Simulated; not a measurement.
This Zn₄S₃O structure is the end of a relaxation. The cell was found from a structure generator's guess, not taken from experiment.

Method: DFT PBE, scalar-relativistic, plane waves, PAW. Cutoff 420 eV, Γ-centred mesh, Gaussian smearing, no spin polarisation.

```cif
data_structure
_symmetry_space_group_name_H-M 'P 1'
_symmetry_Int_Tables_number 1
_cell_length_a 5.9743
_cell_length_b 5.9743
_cell_length_c 3.5570
_cell_angle_alpha 90.000
_cell_angle_beta 90.000
_cell_angle_gamma 107.818
_cell_volume 120.87
loop_
_atom_site_label
_atom_site_type_symbol
_atom_site_fract_x
_atom_site_fract_y
_atom_site_fract_z
_atom_site_occupancy
Zn1 Zn 0.22034 0.77966 0.00000 1
Zn2 Zn 0.25083 0.25083 0.50000 1
Zn3 Zn 0.74917 0.74917 0.50000 1
Zn4 Zn 0.77966 0.22034 0.00000 1
S1 S 0.00000 0.50000 0.50000 1
S2 S 0.50000 0.00000 0.50000 1
S3 S 0.50000 0.50000 0.00000 1
O1 O 0.00000 0.00000 0.00000 1
```

Energies over the elements count from the elements' standard structures at the same level (O₂ as a molecule), with no fitted energy shifts.

(1) What space group does it have?

(2) What is its formation energy per atom?

(3) Is it a metal?

Results:

(1) Cmmm (No. 65), with S and O ordered on rock salt sites. Conventional cell: a = 7.039 Å, b = 9.656 Å, c = 3.557 Å. Zn on a site of symmetry m2m has 1 O at 2.13 Å, 4 S at 2.52 Å and 1 S at 2.70 Å; Zn on a site of symmetry 2mm is surrounded by 4 S at 2.41–2.50 Å and 2 O at 2.51 Å; around S on a site of symmetry 2/m lie 6 Zn at 2.41–2.52 Å; O is surrounded by 2 Zn at 2.13 Å and 4 Zn at 2.51 Å; 1 more site not described.

(2) −0.58 eV/atom.

(3) There is no gap on the 8×8×10 mesh, but valence and conduction bands overlap by only 0.22 eV, so at this level it is a semimetal.

The last run used an 8×8×10 mesh (in the run's order of axes) for its 8-atom cell and Gaussian smearing of 0.10 eV. The zero gap may come from the functional, which often closes small gaps. The reference form of S is held partly by dispersion forces, which this level lacks. A structure relaxed within its symmetry needn't be a true minimum. Another cell of Zn4S3O relaxed alike, in P-4m2, lies 0.33 eV/atom lower, so this cell isn't the stable form at this level.

Wall times with 8 atoms in the input, where recorded: PBE single point (3 runs), 3.4 to 14 s each; PBE cell relaxation (3 runs), 33 to 62 s each. They ran on one thread of AMD EPYC 9R45 (Zen 5). Launch command: `dft run input.yaml --threads 1 --pin off --max-ram 2560MiB --backend cpu --events-out ev --progress --plain --runs-dir out`. Each time covers all that its run computed. The hosts were shared, and the program was a development build.
